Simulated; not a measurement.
A plane-wave DFT run (scalar-relativistic PAW potentials unless the input names others): input and command.

```yaml
crystal:
  lattice:
    - [3.9749993495, 2.839e-07, 0.0]
    - [-1.9874999206, 3.4424502748, 0.0]
    - [0.0, 0.0, 9.327266866]
  atoms:
    - { symbol: Sn, position: [0.0, 0.0, 0.0] }
    - { symbol: Pd, position: [0.6666666667, 0.3333333333, 0.1666666667] }
    - { symbol: Sn, position: [0.3333333333, 0.6666666667, 0.3333333333] }
    - { symbol: Pd, position: [0.0, 0.0, 0.5] }
    - { symbol: Sn, position: [0.6666666667, 0.3333333333, 0.6666666667] }
    - { symbol: Pd, position: [0.3333333333, 0.6666666667, 0.8333333333] }
basis:
  ecutwfc: 420
kpoints:
  mp_grid: { grid: [12, 12, 4] }
hamiltonian:
  xc: pbe
scf:
  occupations: { method: gaussian, width: 0.1 }
  max_iter: [1, 2]
output:
  forces: true
  eigenvalues: true
  stress: true
```

```bash
dft run input.yaml --threads 1 --pin off --max-ram 2560MiB --backend cpu --events-out ev --progress --plain --runs-dir out
```

Question: What is wrong with this input?

Answer: The program refuses it, because of a value of the wrong type (scf.max_iter: not typed → [1, 2]). Without that key it is accepted.

Abridged log:
```
Error: YAML parse error: error: line 21 column 13: expected string scalar
  --> <input>:21:13
   |
19 | scf:
20 |   occupations: { method: gaussian, width: 0.1 }
21 |   max_iter: [1, 2]
   |             ^ expected string scalar
22 | output:
23 |   forces: true
   |
```